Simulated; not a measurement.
A crystal relaxed with r2SCAN in a PAW code has space group Fm-3m (No. 225) and a = 11.770 Å.

| atom | site | x | y | z |
| --- | --- | --- | --- | --- |
| Rb | 8c | 0.2500 | 0.7500 | 0.7500 |
| Xx | 4a | 0.0000 | 0.0000 | 0.0000 |
| I | 24e | 0.7494 | 0.0000 | 0.0000 |

r2SCAN gives an indirect gap of 1.52 eV, from Γ to L; the least direct gap is 1.85 eV at L. The HSE06 gap is indirect, 1.86 eV (X to L), below the direct gap of 2.18 eV at L. Meshes: r2SCAN 4×4×4, HSE06 2×2×2.

**Question.** Which element is Xx?
A. Se
B. O
C. S
D. Te

**Answer.** D. Xx is Te: Rb2TeI6 (vacancy-ordered double perovskite). Around Rb lie 12 I at 4.16 Å; around Te lie 6 I at 2.95 Å; around I lie 1 Te at 2.95 Å and 4 Rb at 4.16 Å.

These are computed values for a spin-unpolarised cell that may be hypothetical; none is a measurement.

Spin-orbit coupling is left out, which matters wherever the heavy atoms make up the band edges.

The meshes of the hybrids are coarse, so their gaps aren't converged to the digits shown.

Time and hardware: 6 timed runs behind this (inputs of 9 atoms) needed 24 s to 3.6 min of wall time each (median 67 s), on 4 threads (processor not recorded). For example: r2SCAN single point, 24 s; r2SCAN relaxation, 95 s; HSE06 single point, 3.1 min. This isn't a like-for-like benchmark. The program was a development build.
